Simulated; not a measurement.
## Relaxing LiSe3

The calculation used DFT PBE, scalar-relativistic, plane waves, PAW. Cutoff 420 eV, Γ-centred k mesh, Gaussian smearing, no spin polarisation in the final step.

LiSe3 was placed on the AlF3 structure type (R-3c, No. 167), with Li in place of Al, Se in place of F, at a guessed volume.

```yaml
crystal:
  lattice:
    - [3.23771, 1.86930, 5.44870]
    - [-3.23771, 1.86930, 5.44870]
    - [0.00000, -3.73859, 5.44870]
  atoms:
    - { symbol: Li, position: [0.50000, 0.50000, 0.50000] }
    - { symbol: Li, position: [0.00000, 0.00000, 0.00000] }
    - { symbol: Se, position: [0.17750, 0.32250, 0.75000] }
    - { symbol: Se, position: [0.75000, 0.17750, 0.32250] }
    - { symbol: Se, position: [0.32250, 0.75000, 0.17750] }
    - { symbol: Se, position: [0.82250, 0.67750, 0.25000] }
    - { symbol: Se, position: [0.25000, 0.82250, 0.67750] }
    - { symbol: Se, position: [0.67750, 0.25000, 0.82250] }
```

Steps on the 6×6×6 mesh (8 atoms). 12 of 23 steps are shown, and the free energy counts from the last. Trial steps that were taken back and renewals of the plane-wave basis can be among the rows.

```
step  ΔF (meV/atom) V (Å³/atom) P (GPa) largest force component (eV/Å)
   1          708.6        24.73    -0.32                           0.182
   3          662.5        25.94    -0.50                           0.069
   5          554.7        25.63    -0.62                           0.199
   7          358.0        24.71    -0.06                           0.193
   9          190.5        23.75     1.72                           0.183
  11          133.7        23.64     2.81                           0.013
  13          124.6        24.74    -0.08                           0.002
  15           62.4        24.71     2.39                           0.001
  17           13.8        26.29     0.96                           0.000
  19            0.4        27.75     0.06                           0.000
  21            0.0        27.84     0.03                           0.000
  23            0.0        27.90     0.01                           0.000
```

A final relaxation ran on a 12×12×12 mesh. The relaxed crystal, R-3m (No. 166):

```
Li Se
1.0
     2.72877    1.57545    4.35282
    -2.72877    1.57545    4.35282
     0.00000   -3.15091    4.35282
Li Se
1 3
Direct
  0.00000 0.00000 0.00000
  0.50000 0.00000 0.00000
  0.00000 0.50000 0.00000
  0.00000 0.00000 0.50000
```

| Quantity | Value |
| --- | --- |
| Volume per atom | 28.07 Å³ |
| Density | 3.61 g/cm³ |
| Energy over the elements | -0.25 eV/atom |
| Gap on the 12×12×12 mesh | 0 eV (a metal) |

The zero of energy is the elements' standard structures at the same level; no fitted shifts are applied.

The final run used a 12×12×12 mesh on its 8-atom cell and 0.10 eV smearing. For metals, differences of a few meV/atom aren't resolved.

Symmetry constrained the relaxation, so the result can be a saddle point.

Cost: 3 runs of about 24 core-minutes in all, on Arm Neoverse V1 (shared hosts).